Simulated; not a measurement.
**NbP: start and end of a relaxation**

The cell of NbP is invented: species swapped into a sheet modelled on a layer of MnAs, with P on the As sites and Nb on the Mn sites. The dimensions are guesses.

Only a and b repeat, and vacuum parts the sheet from its images along c. Symmetry isn't written into the files.

start.cif

```cif
data_structure
_symmetry_space_group_name_H-M 'P 1'
_symmetry_Int_Tables_number 1
_cell_length_a 4.8963
_cell_length_b 4.8963
_cell_length_c 17.0000
_cell_angle_alpha 90.000
_cell_angle_beta 90.000
_cell_angle_gamma 90.000
_cell_volume 407.55
loop_
_atom_site_label
_atom_site_type_symbol
_atom_site_fract_x
_atom_site_fract_y
_atom_site_fract_z
_atom_site_occupancy
Nb1 Nb 0.50000 0.50000 0.50000 1
Nb2 Nb 0.00000 0.00000 0.50000 1
P1 P 0.00000 0.50000 0.58815 1
P2 P 0.50000 0.00000 0.41185 1
```

Level of theory: DFT PBE, scalar-relativistic, plane waves, PAW. Cutoff 420 eV, Gaussian smearing, Γ-centred meshes. In-plane cell and atoms relax first on a coarse mesh and then on a finer one. In metals the finer mesh still leaves noise of several meV/atom or more. The steps can't lower the symmetry of their start. No spin polarisation.

end.cif

```cif
data_structure
_symmetry_space_group_name_H-M 'P 1'
_symmetry_Int_Tables_number 1
_cell_length_a 4.2440
_cell_length_b 4.2440
_cell_length_c 29.7941
_cell_angle_alpha 90.000
_cell_angle_beta 90.000
_cell_angle_gamma 90.000
_cell_volume 536.63
loop_
_atom_site_label
_atom_site_type_symbol
_atom_site_fract_x
_atom_site_fract_y
_atom_site_fract_z
_atom_site_occupancy
Nb1 Nb 0.50000 0.50000 0.28529 1
Nb2 Nb 0.00000 0.00000 0.28529 1
P1 P 0.00000 0.50000 0.32837 1
P2 P 0.50000 0.00000 0.24221 1
```

The symmetry stays p4/nmm (No. 64). The area per atom shrinks by 24.9 %, from 6.0 to 4.5 Å². The shortest distance goes from 2.87 Å (Nb–P) to 2.48 Å (Nb–P). The energy falls by about 1.1 eV/atom (the start's value is from the coarse mesh). The program sets the height of the box itself, so the height of the cell differs between start and end.

- Layer group: p4/nmm (No. 64)
- In-plane cell: a = 4.244 Å, b = 4.244 Å, γ = 90.0°
- Area per atom: 4.50 Å²
- Thickness between the outermost nuclei: 2.57 Å
- Formation energy: −0.18 eV/atom
- Gap on the 12×12×1 mesh of the 4-atom cell: 0 eV (a metal)

Formation energies are uncorrected and refer to the elements' standard structures at the same level. The references include black phosphorus. It lies below the elements, which doesn't yet make it stable against other compounds or structures.

The last run used Gaussian smearing of 0.10 eV. The cell is a metal run without spin; a magnetic state may lie lower. The reference form of P is held partly by dispersion forces, which this level lacks. A structure relaxed within its symmetry needn't be a true minimum. In all, the 3 runs took 2.8 min on 1 thread of Arm Neoverse V2, with other jobs on the host.
